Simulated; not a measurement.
## Energy ranking of Ge4MoW structures

Computed with an electronic-structure code, DFT PBE, scalar-relativistic, plane waves, PAW. Settings: cutoff 420 eV, Γ-centred meshes spaced at most about 0.3 Å⁻¹, and about 0.25 Å⁻¹ or finer for metals (2π included), Gaussian smearing. No spin polarisation.

Formation energies are uncorrected and refer to the elements' standard structures at the same level.

These are static total energies at zero pressure. The comparison covers the computed candidates alone. For metals, differences of a few meV/atom aren't resolved. These runs have no spin–orbit coupling, which can matter for W.

Invented guesses were relaxed alike, and ends that match in structure were merged. ΔE counts from the first row. Coordination counts Ge atoms around Mo and W (those within 1.25 times the shortest such distance or 1.15 times the sum of covalent radii, 1.27 where that leaves under three). The ends were matched against large subsets of the Crystallography Open Database and the Materials Project, so a missing match doesn't prove that a structure is unreported.

```csv
#,reached from,type and space group,atoms,Å³/atom,coordination,ΔE (meV/atom),gap on mesh (eV),in databases,checks
1,Mo/W ordered on a cell of Ge2Mo,Pmc2_1 (No. 26),12,16.1,"Mo 9, W 9",0,0.00,no match,-
2,Mo/W ordered on a cell of Ge2Mo,Pmn2_1 (No. 31),12,16.1,"Mo 9, W 9",0,0.00,no match,-
3,Mo/W ordered on a cell of Ge2Mo,P4/mmm (No. 123),6,15.4,"Mo 10, W 10",25,0.00,no match,no imaginary mode on a 2×2×1 q mesh
4,Mo/W ordered on a cell of Ge2W,Cmmm (No. 65),6,15.4,"Mo 10, W 10",25,0.00,no match,no imaginary mode on a 2×2×2 q mesh
```

The first two are tied within the noise. The first: Space group Pmc2_1 (No. 26), orthorhombic, a = 3.481 Å, b = 8.623 Å, c = 6.419 Å. Ge on its first site has 2 Ge at 2.56 Å, 2 W at 2.60–2.72 Å, 2 Mo at 2.62 Å, 2 Ge at 2.72 Å and 1 Ge at 3.11 Å; around Ge on its second site lie 2 Ge at 2.56 Å, 2 Mo at 2.59–2.71 Å, 2 W at 2.63 Å, 2 Ge at 2.73 Å and 1 Ge at 3.13 Å; Ge on its third site is surrounded by 4 Mo at 2.67–2.72 Å, 2 Ge at 2.73 Å, 1 W at 2.88 Å and 3 Ge at 2.98–3.11 Å; Mo is surrounded by 8 Ge at 2.59–2.72 Å and 1 Ge at 2.88 Å; around W lie 8 Ge at 2.60–2.72 Å and 1 Ge at 2.88 Å; 1 more site not described. Its energy over the elements is −0.06 eV/atom. A negative formation energy is needed for stability but isn't enough: competing phases decide. An observed structure of this formula, if there is one, may be missing.

```cif
data_structure
_symmetry_space_group_name_H-M 'P 1'
_symmetry_Int_Tables_number 1
_cell_length_a 3.4812
_cell_length_b 8.6226
_cell_length_c 6.4186
_cell_angle_alpha 90.000
_cell_angle_beta 90.000
_cell_angle_gamma 90.000
_cell_volume 192.67
loop_
_atom_site_label
_atom_site_type_symbol
_atom_site_fract_x
_atom_site_fract_y
_atom_site_fract_z
_atom_site_occupancy
Ge1 Ge 0.50000 0.29011 0.13541 1
Ge2 Ge 0.00000 0.79177 0.36521 1
Ge3 Ge 0.50000 0.70989 0.63541 1
Ge4 Ge 0.00000 0.20823 0.86521 1
Ge5 Ge 0.50000 0.88252 0.06152 1
Ge6 Ge 0.00000 0.38250 0.43747 1
Ge7 Ge 0.50000 0.11748 0.56151 1
Ge8 Ge 0.00000 0.61750 0.93747 1
Mo1 Mo 0.00000 0.92062 0.75025 1
Mo2 Mo 0.00000 0.07938 0.25025 1
W1 W 0.50000 0.42089 0.75015 1
W2 W 0.50000 0.57911 0.25015 1
```

The second: Space group Pmn2_1 (No. 31), orthorhombic, a = 3.482 Å, b = 6.419 Å, c = 8.621 Å. Around Ge on its first site lie 2 Ge at 2.56 Å, 3 Mo at 2.59–2.63 Å, 1 W at 2.72 Å, 2 Ge at 2.72 Å and 1 Ge at 3.11 Å; Ge on its second site has 2 Ge at 2.56 Å, 3 W at 2.59–2.63 Å, 1 Mo at 2.71 Å, 2 Ge at 2.73 Å and 1 Ge at 3.13 Å; Mo is surrounded by 8 Ge at 2.59–2.71 Å and 1 Ge at 2.89 Å; W is surrounded by 8 Ge at 2.59–2.72 Å and 1 Ge at 2.87 Å; 2 more sites not described. Counting Ge atoms around Mo and W, the first and the second both have Mo 9, W 9. The first and the second both hold Ge–Ge chains. Shaken at random and relaxed again, row 1 came back. Shaken at random and relaxed again, row 2 came back. Shaken at random and relaxed again, row 3 came back. Cells without such a test can be saddle points.

```cif
data_structure
_symmetry_space_group_name_H-M 'Pmn2_1'
_symmetry_Int_Tables_number 31
_cell_length_a 3.4815
_cell_length_b 6.4190
_cell_length_c 8.6212
_cell_angle_alpha 90.000
_cell_angle_beta 90.000
_cell_angle_gamma 90.000
_cell_volume 192.67
loop_
_atom_site_label
_atom_site_type_symbol
_atom_site_symmetry_multiplicity
_atom_site_Wyckoff_symbol
_atom_site_fract_x
_atom_site_fract_y
_atom_site_fract_z
_atom_site_occupancy
Ge1 Ge 2 a 0.50000 0.88612 0.45937 1
Ge2 Ge 2 a 0.50000 0.38406 0.04126 1
Ge3 Ge 2 a 0.50000 0.81204 0.86686 1
Ge4 Ge 2 a 0.50000 0.31205 0.63208 1
Mo1 Mo 2 a 0.50000 0.99962 0.17096 1
W1 W 2 a 0.50000 0.50022 0.32948 1
```
